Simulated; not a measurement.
## CrB-type YGe

Method: PBE, scalar-relativistic; no spin polarisation; PAW, 420 eV, Γ-centred 10×10×8 mesh, 0.05 eV Gaussian smearing; PAW files: the program's generated set soft_2.

```yaml
crystal:
  lattice:
    - [2.14108, -5.38110, 0.00000]
    - [2.14108, 5.38110, 0.00000]
    - [0.00000, 0.00000, 3.97760]
  atoms:
    - { symbol: Y, position: [0.86158, 0.13842, 0.25000] }
    - { symbol: Y, position: [0.13842, 0.86158, 0.75000] }
    - { symbol: Ge, position: [0.58525, 0.41475, 0.25000] }
    - { symbol: Ge, position: [0.41475, 0.58525, 0.75000] }
```

The structure was built from a prototype; whether the compound forms in it isn't claimed.

The cell above was scaled in volume, and shape and atoms were relaxed at each volume within its symmetry. Energies are counted from the cell above.

Cell and atoms are those of this level's equilibrium.

```tsv
V (Å³/atom)	ΔE (meV/atom)	P from the stress (GPa)
21.653	18.78	5.02
21.997	9.66	3.50
22.455	2.35	1.66
22.914	0.00	0.00
23.372	2.17	-1.48
23.830	8.33	-2.79
24.518	24.15	-4.52
25.205	46.81	-6.00
```

**Question.** Do the energies and the pressures agree? Compare −ΔE/ΔV between neighbouring points (1 meV/Å³ = 0.1602 GPa) with the mean of their pressures.

**Answer.** 
```
interval (Å³/atom)  −ΔE/ΔV (GPa)  mean P (GPa)
    21.65 to 22.00           4.3           4.3
    22.00 to 22.46           2.6           2.6
    22.46 to 22.91           0.8           0.8
    22.91 to 23.37          -0.8          -0.7
    23.37 to 23.83          -2.2          -2.1
    23.83 to 24.52          -3.7          -3.7
    24.52 to 25.21          -5.3          -5.3
```
They differ by 0.03 GPa at most.

**Question.** What do the two routes give for V0, B0 and B0′?

**Answer.** A third-order Birch–Murnaghan fit of the energies: V0 = 22.91 Å³/atom, B0 = 78 GPa, B0′ = 4.6. A polynomial of P in ln V, with B = −dP/d ln V at P = 0: V0 = 22.91 Å³/atom, B0 = 78 GPa, B0′ = 4.6.

B0·V0 = 78.1 GPa × 22.91 Å³ = 11.17 eV/atom sets the scale: near the minimum ΔE ≈ ½ B0 V0 x², with x = V/V0 − 1, and a pressure of 0.8 GPa squeezes the volume by about 1 %. At the ends of the curve: x = −5.5 % predicts 16.9 meV/atom and the run gives 18.8; x = +10.0 % predicts 55.9 meV/atom and the run gives 46.8. The lopsidedness is anharmonic: atoms resist being pushed together more than being pulled apart. The run is a metal.

Wall time of the runs with 4 atoms in the input, where recorded: PBE fixed-volume relaxation (7 runs), 40 to 50 s each; PBE single point, 62 s. They ran on 2 threads of Arm Neoverse V2. Launch command: `dft run input.yaml --threads 2 --pin off --max-ram 2662MiB --backend cpu --events-out ev --progress --plain --runs-dir out`. This isn't a like-for-like benchmark. The hosts were shared, and the program was a development build.
